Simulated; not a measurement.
**What a trial cell of GaAs3 relaxes into**

All numbers below come from DFT PBE, scalar-relativistic, plane waves, PAW. Cutoff 420 eV, Gaussian smearing, Γ-centred meshes. Cell and atoms relax first on a coarse mesh, the cell is then made exact in the group found at 0.06 to 0.08 Å, and last on a converged mesh; the steps can't lower the symmetry of their start. No spin polarisation.

This trial cell of GaAs3 was written down by chemical analogy (P3m1, No. 156). Its size is a guess.

```cif
data_structure
_symmetry_space_group_name_H-M 'P 1'
_symmetry_Int_Tables_number 1
_cell_length_a 3.9000
_cell_length_b 3.9000
_cell_length_c 6.5300
_cell_angle_alpha 90.000
_cell_angle_beta 90.000
_cell_angle_gamma 120.000
_cell_volume 86.01
loop_
_atom_site_label
_atom_site_type_symbol
_atom_site_fract_x
_atom_site_fract_y
_atom_site_fract_z
_atom_site_occupancy
Ga1 Ga 0.33333 0.66667 0.16000 1
As1 As 0.33333 0.66667 0.53500 1
As2 As 0.00000 0.00000 0.00000 1
As3 As 0.66667 0.33333 0.70000 1
```

The zero of energy is the elements' standard structures at the same level; no fitted shifts are applied.

**Question.** Describe the relaxed structure.

**Answer.** The symmetry stays P3m1 (No. 156). The volume per atom grows by 7.5 %, from 21.5 to 23.1 Å³. The shortest distance goes from 2.45 Å (Ga–As) to 2.46 Å (Ga–As). Conventional cell: a = 3.966 Å, c = 6.789 Å. Ga is surrounded by 4 As at 2.46–2.54 Å; As on its first site has 1 Ga at 2.54 Å and 3 As at 2.58 Å; around As on its second site lie 3 Ga at 2.46 Å; around As on its third site lie 3 As at 2.58 Å.

```xyz
4
Lattice="3.9658 0.0000 0.0000 -1.9829 3.4345 0.0000 0.0000 0.0000 6.7887" Properties=species:S:1:pos:R:3 pbc="T T T"
Ga    0.0000    2.2897    1.0248
As    0.0000    2.2897    3.5622
As    0.0000    0.0000    0.1222
As    1.9829    1.1448    4.7611
```

**Question.** How does it come out in energy, and is it a metal?

**Answer.**

| Quantity | Value |
| --- | --- |
| Formation energy | −0.057 eV/atom |
| Gap on the 12×12×6 mesh of the 4-atom cell | 0.13 eV |

The last run used Gaussian smearing of 0.01 eV. Weakly bound directions are ill-defined at this level, which has no dispersion term. Kohn–Sham gaps at this level usually fall short of measured ones. The reference form of As is held partly by dispersion forces, which this level lacks. Small gaps are read on the mesh alone, and bands can cross between its points. A structure relaxed within its symmetry needn't be a true minimum. Another cell of the same search, in P3m1, lies 26 meV/atom lower, so this cell isn't the stable form at this level.

Time and hardware: 3 of the runs behind this (PBE cell relaxation; inputs of 4 to 8 atoms) took 28 s to 9.6 min of wall time each, on one thread of Arm Neoverse V2. Launch command: `dft run input.yaml --threads 1 --pin off --max-ram 2560MiB --backend cpu --events-out ev --progress --plain --runs-dir out`. The hosts were shared, and the program was a development build.
